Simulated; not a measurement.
# LaSb (rocksalt): exact exchange against the cheap answer, part 2 of 3

How far do hybrid functionals move LaSb (rocksalt) from its cheap description, and at what price?

DFT at several levels, plane waves, PAW. The steps go on from the part before.

## Step 3: Hartree–Fock

input.yaml

```yaml
crystal:
  lattice:
    - [0.0, 3.2449990147, 3.2449990147]
    - [3.2449990147, 0.0, 3.2449990147]
    - [3.2449990147, 3.2449990147, 0.0]
  atoms:
    - { symbol: La, position: [0.5, 0.5, 0.5] }
    - { symbol: Sb, position: [0.0, 0.0, 0.0] }
basis:
  ecutwfc: 420
  ecutrho_ratio: 4
kpoints:
  mp_grid: { grid: [6, 6, 6] }
hamiltonian:
  xc: hf
scf:
  occupations: { method: gaussian, width: 0.05 }
  n_extra_bands: 9
output:
  forces: true
  stress: true
  eigenvalues: true
  populations: true
  hubbard: { sites: [{ species: La, l: f }] }
  dos: { projected: true, de: 0.02 }
  write_density: true
  write_potential: true
  elf: true
  volumetric_format: npy
```

On the command line:

```sh
$ dft run input.yaml --threads 4 --pin off --max-ram 6144MiB --backend cpu --events-out ev --progress --plain --runs-dir out
```

The log of the run:

```text
Warning: output.stress: scf.convergence.dr2_threshold = 1e-7 eV (the SCF's general default) is looser than the 2e-10 eV advised for a printed stress (1e-10 eV for each atom of the cell: 2). What an SCF threshold leaves in a stress goes as its square root, and in the free energy as the threshold itself, and one threshold admits the most on a small cell: of the crystals measured, under no hybrid functional and no lock of the moments, on runs that ended without the residual-converged pass, on stresses that held no estimate of that error, the worst erred by over 100 MPa in a component at 1e-7 eV an atom and by under 5 at 1e-10. Set scf.convergence.dr2_threshold to 2e-10 eV or tighter. The threshold is an SCF's pass mark: one that does not reach it within its budget of iterations ends unconverged, or closes short of it on a stop that the run arms, and scf.convergence.dr2_threshold's page says what that costs each kind of run
Warning: output.stress: scf.exx.energy_threshold = 1e-6 eV is looser than the 2e-8 eV advised for a stress under a hybrid functional (1e-8 eV for each atom of the cell: 2). Every SCF of the exchange loop can meet its threshold on dr2 while the loop round them stops early: no threshold on dr2 bounds what that leaves in the stress. Set scf.exx.energy_threshold to 2e-8 eV or tighter. The threshold is the loop's pass mark: a loop that does not reach it within its budget of cycles ends unconverged, and scf.exx.energy_threshold's page has the law
Warning: RAYON_NUM_THREADS=4 ignored (pool sized by the plan → 4); use --threads N
La: projections on atomic orbitals take those of the free atom [Kr 4d10] 4f0 5s2 5p6 5d1 6s2, of charge +0.00 (hamiltonian.pseudopotentials.projection_atoms); the dataset's partial waves leave at most 1.9e-5 of an orbital's norm unspanned inside its sphere
scf.n_extra_bands = 9 over 13 filled bands (N_el = 26.0): the run solves 22 bands
Engine: dft, aarch64-unknown-linux-gnu
Pseudopotentials: kind: paw
Pseudopotential: La, paw, valence charge 11, recommended cutoff 420 eV (normal), La.paw
Pseudopotential: Sb, paw, valence charge 15, recommended cutoff 420 eV (normal), Sb.paw
Functional definition: HF
  exchange = exact_x
  correlation = 0
Crystal: 2 atoms, lattice volume = 68.340 Å³
Basis set: ecut = 420 eV, 1363 PW (Γ)
Bands: 22, of which v1, the nominal top of the filled ones, is band 13 counted from 1 (12 counted from 0)
Symmetry: 48 space group operations
Space group: Fm-3m (ITA 225), of the structure as read, at distance tolerance 4.1e-5 Å
k-points: 16 of 216
Non-local potential: La, projectors of the file, l = 0: 3, l = 1: 2, l = 2: 2, l = 3: 3
Non-local potential: Sb, projectors of the file, l = 0: 2, l = 1: 2, l = 2: 2, l = 3: 2
PAW form: soft (Blöchl's): semilocal exchange-correlation on the pseudo side does not see the compensation charge
PAW frozen core: La, regenerated for the run's functional, and the local potential with it (the file was generated under x = pbe(κ = 0.804, μ = 0.2195149727645171), c = pbe(β = 0.06672455060314922))
PAW frozen core: Sb, regenerated for the run's functional, and the local potential with it (the file was generated under x = pbe(κ = 0.804, μ = 0.2195149727645171), c = pbe(β = 0.06672455060314922))
PAW one-centre angular grid: La, 590 points (default); XC on 64 Gauss nodes
PAW one-centre angular grid: Sb, 590 points (default); XC on 64 Gauss nodes
Initial density: superposition of atomic densities (neutral atoms: chi_scale 0, normalization atom), corrected by the library's trained network
Initial wavefunctions: pseudopotential atomic-orbital guess
Functional: x = pbe(κ = 0.804, μ = 0.2195149727645171), c = none, warm-up for x = 0 pbe(κ = 0.804, μ = 0.2195149727645171) + 1 exact, c = none
SCF iter   1: F=—  HF=-12576.805389 eV  |F-HF|=—  |Δ(HF+E_count)|=         —  Δρ=6.97e-3  dr2=5.48e-2  ethr=1.77e-3  ⟨swp⟩=5.7  Hψ=1521  notcnv=0
preconditioner: auto → none  [insulator: Δε(μ)=0.262 eV  Ē_g=11.332 eV  σ=0.050 eV  W_gap=1.00  n_scr=14 (ndim 8)  ℏωp=16.8 eV  f_vac=0.000  D(μ)=0.00/eV (n_scr^D=0)]
SCF iter   2: F=—  HF=-12576.791095 eV  |F-HF|=—  |Δ(HF+E_count)|=   1.43e-2  Δρ=2.14e-3  dr2=6.37e-3  ethr=2.11e-4  ⟨swp⟩=5.1  Hψ=1159  notcnv=0
iter 3 solved again at ethr=2.18e-6 eV; its pass at ethr=2.45e-5 eV (dr2=5.67e-4 eV) is discarded
SCF iter   3: F=—  HF=-12576.789242 eV  |F-HF|=—  |Δ(HF+E_count)|=   1.85e-3  Δρ=8.79e-4  dr2=5.74e-4  ethr=2.18e-6  ⟨swp⟩=2.3  Hψ=1565  notcnv=0
SCF iter   4: F=—  HF=-12576.789379 eV  |F-HF|=—  |Δ(HF+E_count)|=   1.37e-4  Δρ=2.36e-4  dr2=4.32e-5  ethr=2.18e-6  ⟨swp⟩=3.2  Hψ=627  notcnv=0
SCF iter   5: F=—  HF=-12576.789428 eV  |F-HF|=—  |Δ(HF+E_count)|=   4.92e-5  Δρ=5.50e-5  dr2=3.84e-6  ethr=1.66e-7  ⟨swp⟩=4.9  Hψ=719  notcnv=0
SCF iter   6: F=—  HF=-12576.789430 eV  |F-HF|=—  |Δ(HF+E_count)|=   2.37e-6  Δρ=1.14e-5  dr2=1.14e-7  ethr=1.48e-8  ⟨swp⟩=4.7  Hψ=775  notcnv=0
SCF iter   7: F=-12576.789430 eV  HF=-12576.789430 eV  |F-HF|=1.48e-8  |Δ(HF+E_count)|=   4.13e-8  Δρ=3.96e-6  dr2=2.50e-8  ethr=4.40e-10  ⟨swp⟩=4.4  Hψ=795  notcnv=0
SCF 1 converged in 7 iterations: F = -12576.789430 eV  dr2 = 2.50e-8
Initial density: handed on by an earlier stage of this run
Initial wavefunctions: those handed on with the density
Functional: x = 0 pbe(κ = 0.804, μ = 0.2195149727645171) + 1 exact, c = none
Frozen-core exchange: fock
iter 1 solved again at ethr=6.43e-4 eV; its pass at ethr=1.00e-1 eV (dr2=1.67e-1 eV) is discarded
SCF iter   1: F=—  HF=-12606.208359 eV  |F-HF|=—  |Δ(HF+E_count)|=         —  Δρ=1.17e-2  dr2=1.92e-1  ethr=6.43e-4  ⟨swp⟩=6.1  Hψ=2087  notcnv=1
preconditioner: auto → none  [insulator: Δε(μ)=0.064 eV  Ē_g=15.239 eV  σ=0.050 eV  W_gap=0.64  n_scr=14 (ndim 8)  ℏωp=11.0 eV  f_vac=0.000  D(μ)=0.41/eV (n_scr^D=0)]
[... 6 lines left out ...]
SCF iter   8: F=-12606.619586 eV  HF=-12606.621537 eV  |F-HF|=1.95e-3  |Δ(HF+E_count)|=   1.38e-1  Δρ=1.68e-3  dr2=1.28e-2  ethr=1.07e-6  ⟨swp⟩=6.5  Hψ=1592  notcnv=0  defer=3
SCF iter   9: F=-12606.642173 eV  HF=-12606.642511 eV  |F-HF|=3.38e-4  |Δ(HF+E_count)|=   2.10e-2  Δρ=5.61e-4  dr2=1.52e-3  ethr=1.07e-6  ⟨swp⟩=5.8  Hψ=1480  notcnv=0  defer=1
SCF iter  10: F=-12606.644011 eV  HF=-12606.644048 eV  |F-HF|=3.68e-5  |Δ(HF+E_count)|=   1.54e-3  Δρ=1.94e-4  dr2=1.10e-4  ethr=1.07e-6  ⟨swp⟩=5.1  Hψ=1208  notcnv=0
SCF 2 stopped early in 10 iterations: F = -12606.644011 eV  dr2 = 1.10e-4
hybrid outer 1: dexx = +9.878e-1 eV, tail = 5.03e-3 eV
Frozen-core exchange: fock
SCF iter   1: F=—  HF=-12606.624024 eV  |F-HF|=—  |Δ(HF+E_count)|=         —  Δρ=3.27e-4  dr2=1.72e-4  ethr=9.68e-5  ⟨swp⟩=6.0  Hψ=1091  notcnv=0
preconditioner: auto → none  [insulator: Δε(μ)=3.546 eV  Ē_g=13.648 eV  σ=0.050 eV  W_gap=1.00  n_scr=14 (ndim 8)  ℏωp=11.0 eV  f_vac=0.000  D(μ)=0.00/eV (n_scr^D=0)]
SCF iter   2: F=—  HF=-12606.624441 eV  |F-HF|=—  |Δ(HF+E_count)|=   4.17e-4  Δρ=2.76e-4  dr2=6.03e-5  ethr=2.20e-7  ⟨swp⟩=5.1  Hψ=1173  notcnv=0
SCF iter   3: F=—  HF=-12606.624462 eV  |F-HF|=—  |Δ(HF+E_count)|=   2.10e-5  Δρ=5.41e-5  dr2=3.71e-6  ethr=1.62e-7  ⟨swp⟩=5.3  Hψ=986  notcnv=0
SCF iter   4: F=-12606.624465 eV  HF=-12606.624465 eV  |F-HF|=5.94e-8  |Δ(HF+E_count)|=   2.85e-6  Δρ=9.68e-6  dr2=1.04e-7  ethr=6.54e-9  ⟨swp⟩=5.4  Hψ=1235  notcnv=0
SCF 3 stopped early in 4 iterations: F = -12606.624465 eV  dr2 = 1.04e-7
hybrid outer 2: dexx = +6.906e-4 eV, tail = 1.28e-5 eV, Δε = 8.85e-2 eV (about 6.12e-3 eV left of the loop's levels)
Frozen-core exchange: fock
SCF iter   1: F=—  HF=-12606.624436 eV  |F-HF|=—  |Δ(HF+E_count)|=         —  Δρ=1.45e-5  dr2=2.78e-7  ethr=2.47e-7  ⟨swp⟩=7.1  Hψ=1161  notcnv=0
preconditioner: auto → none  [insulator: Δε(μ)=3.538 eV  Ē_g=13.614 eV  σ=0.050 eV  W_gap=1.00  n_scr=14 (ndim 8)  ℏωp=11.0 eV  f_vac=0.000  D(μ)=0.00/eV (n_scr^D=0)]
SCF iter   2: F=—  HF=-12606.624437 eV  |F-HF|=—  |Δ(HF+E_count)|=   7.19e-7  Δρ=8.97e-6  dr2=8.57e-8  ethr=4.12e-10  ⟨swp⟩=5.9  Hψ=1235  notcnv=0  defer=4
SCF iter   3: F=-12606.624437 eV  HF=-12606.624437 eV  |F-HF|=4.35e-9  |Δ(HF+E_count)|=   2.49e-8  Δρ=2.25e-6  dr2=1.10e-8  ethr=2.50e-10  ⟨swp⟩=5.9  Hψ=1097  notcnv=0  defer=4
SCF 4 converged in 3 iterations: F = -12606.624437 eV  dr2 = 1.10e-8
  Residual-converged pass: ⟨swp⟩=3.7  Hψ=719  notcnv=0  max |occ|·‖R‖ = 2.4e-6 eV (tolerance 2.4e-6 eV)  dr2=1.11e-8  dr2_onsite=7.28e-10  max |Δocc| = 0.0e0
hybrid outer 3: dexx = +1.110e-6 eV, tail = 5.76e-8 eV, Δε = 6.96e-4 eV (about 7.08e-5 eV left of the loop's levels)
at 3 of the mixer's solves, all of them in the SCFs whose states led to this one, it left a direction of its history that read negative out of its fit and stepped the other way along it
hybrid SCF converged: 3 outer / 17 inner (+7 warm-up), last move |dexx| = 1.11e-6 eV, tail = 5.76e-8 eV
Stability not checked: this state was not tested for a lower state beside it, because the functional holds exact exchange (a hybrid, or Hartree-Fock), whose exchange loop this test does not read (fock_operator; see scf.lower_state_search)
Free energy (F): -12606.624437 eV
Frozen-core exchange: fock
Harris-Foulkes:  -12606.624437 eV  (|F-HF|=4.35e-9)
Internal energy: -12606.624437 eV  (E = F + TS)
E sigma→0 (E₀):  -12606.624437 eV
Fermi energy:    11.024233 eV
--- Per-component energies (eV) ---
  E_band       = -392.531605
  E_kinetic    = 398.519845
  E_local      = -2051.890908  (includes V_loc(G=0)·N_el)
  E_nonlocal   = 445.694171
  E_hartree    = 902.826817
  E_xc         = 0.000000
  E_vxc        = 0.000000  (∫ρ·V_xc dr)
  E_exx        = -293.784690  (= α·E_x^exact, valence–valence)
  E_paw        = -9848.969034  (= ΣΔE_a)
  E_vpaw       = -402.940329  (= ΣTr[D̂ρ^β])
  E_aug_tail   = -0.000001  (compensation charges beyond the density's cutoff)
  E_ewald      = -2158.809406
  E_core_change = -0.211224  (= ΣΔE_core)
  E_smearing   = -0.000000  (= −TS)
  E_closure    = -0.000006  (closes the sum)
  Σ components = -12606.624437   (vs F -12606.624437, Δ=0.00e0)
--- Forces (eV/Å), atoms counted from 1 ---
  atom   1  La     0.00000000     0.00000000    -0.00000000
  atom   2  Sb    -0.00000000     0.00000000     0.00000000
  max |Σ_I F_I| component: 1.20e-29 eV/Å
--- Stress (GPa, compression-positive) ---
        9.490387       0.000000       0.000000
        0.000000       9.490387      -0.000000
        0.000000       0.000000       9.490387
  P = ⅓ Tr σ = 9.4904 GPa (94.904 kbar)
--- Band table (eV; the first three rows and the last of 16) ---
  k-point 0: bands = ["-34.0439", "-27.5713", "-27.5713", "-27.5448", "-27.5448", "-27.5448", "-13.1673", "-13.1673", "-13.1673", "-4.5564", "9.2550", "9.2550", "9.2550", "15.0681", "15.0681", "15.0681", "15.4134", "15.4134", "18.5933", "19.8698", "23.9757", "23.9757"]
  k-point 1: bands = ["-34.0363", "-27.5713", "-27.5713", "-27.5444", "-27.5441", "-27.5441", "-13.3208", "-13.1657", "-13.1657", "-4.0877", "7.3660", "8.0159", "8.0159", "15.5096", "15.6045", "15.6045", "17.1969", "17.1969", "20.0234", "20.8788", "23.6299", "23.6299"]
  k-point 2: bands = ["-34.0209", "-27.5714", "-27.5714", "-27.5436", "-27.5424", "-27.5424", "-13.6039", "-13.1625", "-13.1625", "-3.0157", "4.7433", "6.5407", "6.5407", "16.2204", "16.9396", "16.9396", "20.2379", "20.2379", "20.3870", "22.0913", "22.0913", "22.7031"]
  k-point 15: bands = ["-34.0073", "-27.5694", "-27.5599", "-27.5448", "-27.5410", "-27.5391", "-13.5054", "-13.3816", "-13.3410", "-3.1836", "5.8509", "6.2791", "6.7617", "14.9567", "17.7872", "17.9721", "19.2094", "19.2111", "21.8251", "22.2359", "22.7611", "22.8232"]
--- Löwdin populations: 2 sites ---
  site symbol       q [e]
     0     La     10.2048
     1     Sb     15.7495
  spilling = 0.001759 (of n_electrons = 26.000000)
--- Occupation matrices: 1 shell (Löwdin-built; ε = 2.00e-2, provisional) ---
  La0 f_4F: site group Oh (m-3m)
  La0 f_4F -      Tr n = 0.0340  λ = 0.000 0.003 0.003 0.003 0.008 0.008 0.008  [7× z3 0.14 (T1u 0.43) T1u(0.43)]
  Tr n, λ and their labels are of the run-group-symmetrised matrices; stabiliser: 96 of 96 elements of G0×{1,Θ} (closed), max defect 3.6e-17 at τ = 4.2e-3
```

Wall time 31 s (4 threads of Arm Neoverse V1, shared host); peak memory 2.2 GiB.

Read off: volume 34.170 Å³/atom, pressure 9.49 GPa, mesh gap 3.54 eV.

The density of states, summed over windows 1 eV wide (valence-band top at zero):

```
from  to  total  Sb 5p  La 5d
  -7  -6   0.00   0.00   0.00
  -6  -5   0.12   0.07   0.03
  -5  -4   1.30   0.82   0.25
  -4  -3   1.16   0.80   0.27
  -3  -2   2.51   1.72   0.67
  -2  -1   0.82   0.62   0.16
  -1   0   0.07   0.06   0.01
   0   1   0.00   0.00   0.00
   1   2   0.00   0.00   0.00
   2   3   0.00   0.00   0.00
   3   4   0.01   0.00   0.01
   4   5   0.19   0.01   0.17
   5   6   0.54   0.03   0.45
   6   7   1.14   0.06   0.89
```

The projection uses the shells of the potentials' files: it has no valence p orbitals on La, so such weight is missing from the shares.

Axes a, b and c in the maps are those of this run's conventional cell (a, b, c = 6.490, 6.490, 6.490 Å).

Density in a lattice plane of the grid's cell (edges 6.49 and 6.49 Å, at 0.000 of the third edge), which holds La and Sb.

Ten even steps from '0' (0.06 e/Å³) to '9' (23.30 e/Å³):
```
531000000000000000000013
100000000000000000000000
000000000000000000000000
000000000000000000000000
000000000000000000000000
000000000000000000000000
000000000000000000000000
000000000000100000000000
000000000013531000000000
000000000026962000000000
000000000013531000000000
000000000000100000000000
000000000000000000000000
000000000000000000000000
000000000000000000000000
000000000000000000000000
000000000000000000000000
100000000000000000000000
531000000000000000000013
962000000000000000000026
```
Columns run along the first of these edges and rows up along the second, over one cell in 24 and 20 even steps from the bottom left corner. Atoms in the plane (fractional): La at (0.00, 0.50), La at (0.50, 0.00), Sb at (0.00, 0.00), Sb at (0.50, 0.50).

ELF in the same plane.

Values, 12 rows by 12 columns:
```
0.09 0.25 0.58 0.33 0.45 0.84 0.64 0.84 0.45 0.33 0.58 0.25
0.47 0.58 0.72 0.25 0.07 0.45 0.67 0.45 0.07 0.25 0.72 0.58
0.35 0.33 0.25 0.12 0.25 0.33 0.35 0.33 0.25 0.12 0.25 0.33
0.67 0.45 0.07 0.25 0.72 0.58 0.47 0.58 0.72 0.25 0.07 0.45
0.64 0.84 0.45 0.33 0.58 0.25 0.09 0.25 0.58 0.33 0.45 0.84
0.00 0.64 0.67 0.35 0.47 0.09 0.00 0.09 0.47 0.35 0.67 0.64
0.64 0.84 0.45 0.33 0.58 0.25 0.09 0.25 0.58 0.33 0.45 0.84
0.67 0.45 0.07 0.25 0.72 0.58 0.47 0.58 0.72 0.25 0.07 0.45
0.35 0.33 0.25 0.12 0.25 0.33 0.35 0.33 0.25 0.12 0.25 0.33
0.47 0.58 0.72 0.25 0.07 0.45 0.67 0.45 0.07 0.25 0.72 0.58
0.09 0.25 0.58 0.33 0.45 0.84 0.64 0.84 0.45 0.33 0.58 0.25
0.00 0.09 0.47 0.35 0.67 0.64 0.00 0.64 0.67 0.35 0.47 0.09
```
Columns run along the first of these edges and rows up along the second, over one cell in 12 and 12 even steps from the bottom left corner. Atoms in the plane (fractional): La at (0.00, 0.50), La at (0.50, 0.00), Sb at (0.00, 0.00), Sb at (0.50, 0.50).

Both are smooth fields of the valence electrons: close to the nuclei they are not physical.

The highest ELF values outside the cores: 0.75 beside Sb, off the lines to its neighbours, 1.5 Å from Sb.

[end of part 2 of 3]
